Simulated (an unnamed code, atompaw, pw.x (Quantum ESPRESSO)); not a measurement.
Equation-of-state test of one PAW (atompaw) potential (Sc)

atompaw 4.2.0.5 input, output lines left out:

```
Sc 21
GGA-PBE scalarrelativistic loggrid 1500 logderivrange -2 5 176
4 4 3 0 0 0
4 1 0
3 2 1
0 0 0
c
c
c
v
c
c
v
v
2
3.00 2.40 2.70 1.85
y
3.1
n
y
0.3
n
y
4.15
n
custom polynom2 7 10 vanderbiltortho sinc
bessel
3.00
2.35
3.00
3.00
3.00
2.90
```

Crystal test: bcc Sc in pw.x 7.5, no spin, 13³ k-points, Fermi–Dirac smearing 0.01 Ry, cutoffs 40/400 Ry. The lattice is a test structure that the element need not adopt, and mesh and smearing are coarse.

pw.x input:

```
&control
  calculation='scf', prefix='x', pseudo_dir='./', outdir='./tmp', tstress=.true., disk_io='none'
/
&system
  ibrav=0, nat=1, ntyp=1, ecutwfc=40, ecutrho=400, nbnd=8,
  occupations='smearing', smearing='fd', degauss=0.01
/
&electrons
  conv_thr=1e-09, mixing_beta=0.4, electron_maxstep=70
/
ATOMIC_SPECIES
Sc 1.0 Sc.UPF
CELL_PARAMETERS angstrom
  -1.84233498 1.84233498 1.84233498
  1.84233498 -1.84233498 1.84233498
  1.84233498 1.84233498 -1.84233498
ATOMIC_POSITIONS crystal
Sc 0.0000 0.0000 0.0000
K_POINTS automatic
13 13 13 0 0 0
```

```bash
pw.x < Sc.scf.in > Sc.scf.out
```

Task: How does the run end?

Result: It converges; the pressure is 26.07 GPa against 0.01 GPa from all-electron LAPW. This is a poor potential for the solid. The log shows:

```
     number of k points=    84  Fermi-Dirac smearing, width (Ry)=  0.0100
     iteration #  1     ecut=    40.00 Ry     beta= 0.40
     total energy              =     -79.27637802 Ry
     estimated scf accuracy    <       0.01869036 Ry
     iteration #  2     ecut=    40.00 Ry     beta= 0.40
     total energy              =     -79.27892911 Ry
     estimated scf accuracy    <       0.00283845 Ry
     iteration #  3     ecut=    40.00 Ry     beta= 0.40
     total energy              =     -79.27965950 Ry
     estimated scf accuracy    <       0.00034769 Ry
     iteration #  4     ecut=    40.00 Ry     beta= 0.40
     c_bands:  1 eigenvalues not converged
     c_bands:  1 eigenvalues not converged
     c_bands:  1 eigenvalues not converged
     total energy              =     -79.27977141 Ry
     estimated scf accuracy    <       0.00000971 Ry
     iteration #  5     ecut=    40.00 Ry     beta= 0.40
     c_bands:  1 eigenvalues not converged
     [... 1 repeated lines left out ...]
     total energy              =     -79.27978511 Ry
     estimated scf accuracy    <       0.00000186 Ry
     iteration #  6     ecut=    40.00 Ry     beta= 0.40
     total energy              =     -79.27978527 Ry
     estimated scf accuracy    <       0.00000031 Ry
     iteration #  7     ecut=    40.00 Ry     beta= 0.40
     total energy              =     -79.27978542 Ry
     estimated scf accuracy    <       0.00000002 Ry
     iteration #  8     ecut=    40.00 Ry     beta= 0.40
     total energy              =     -79.27978544 Ry
     estimated scf accuracy    <          1.5E-09 Ry
     iteration #  9     ecut=    40.00 Ry     beta= 0.40
     the Fermi energy is     6.0351 ev
!    total energy              =     -79.27978545 Ry
     estimated scf accuracy    <          4.5E-11 Ry
     smearing contrib. (-TS)   =      -0.00896461 Ry
     convergence has been achieved in   9 iterations
          total   stress  (Ry/bohr**3)                   (kbar)     P=      260.75
     Message from routine punch:
     Nothing written, as per user request (disk_io='none')
```

Cost: one of the runs behind this, made with atompaw, took 9.5 s of wall time on one thread (processor not recorded). Command: `atompaw < Sc.input > Sc.log`.
